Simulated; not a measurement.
The elements of this relaxed trial crystal are hidden behind letters.

```
lattice vectors (Å)
   0.0000    3.4949    3.4949
   3.4949    0.0000    3.4949
   3.4949    3.4949    0.0000
fractional positions
X 0.2500 0.2500 0.2500
X 0.7500 0.7500 0.7500
Z 0.0000 0.0000 0.0000
Q 0.7641 0.2359 0.7641
Q 0.2359 0.2359 0.7641
Q 0.7641 0.7641 0.2359
Q 0.2359 0.7641 0.2359
Q 0.2359 0.7641 0.7641
Q 0.7641 0.2359 0.2359
```

These are results of DFT PBE, scalar-relativistic, plane waves, PAW, not measurements. The final run on the 9-atom cell used 420 eV, a Γ-centred 10×10×10 mesh, 0.10 eV smearing and no spin polarisation.

```
Space group                                 : Fm-3m (No. 225)
Conventional cell                           : a = 6.990 Å
Volume per atom                             : 9.49 Å³
Density                                     : 5.20 g/cm³
Formation energy                            : −0.48 eV/atom
Gap on the 10×10×10 mesh of the 9-atom cell : 0 eV (a metal)
```

Energies are uncorrected and count from the elements' standard states at the same level.

Problem. X is a p-block element of period 4, Z is a p-block element of period 3 and Q is a p-block element of period 2. Which elements are they?

Solution. X = Ga, Z = S, Q = O, so the formula is Ga2SO6. Density times volume gives a mean mass of 5.20 × 9.49/1.6605 = 29.7 u per atom, and this set has 29.7 u. Ga is surrounded by 12 O at 2.47 Å; S has 6 O at 1.65 Å; O is surrounded by 1 S at 1.65 Å, 4 O at 2.33 Å and 4 Ga at 2.47 Å. Other sets within the hints have nearly the same mass, so mass alone doesn't settle it; this one was computed.

Symmetry constrained the relaxation, so the result can be a saddle point.

Wall time of the runs with 9 atoms in the input, where recorded: PBE single point, 2.5 s; PBE cell relaxation (2 runs), 18 to 42 s each. They ran on one thread of Arm Neoverse V2. Launch command: `dft run input.yaml --threads 1 --pin off --max-ram 2048MiB --backend cpu --events-out ev --progress --plain --runs-dir out`. Each time covers all that its run computed. The hosts were shared, and the program was a development build.
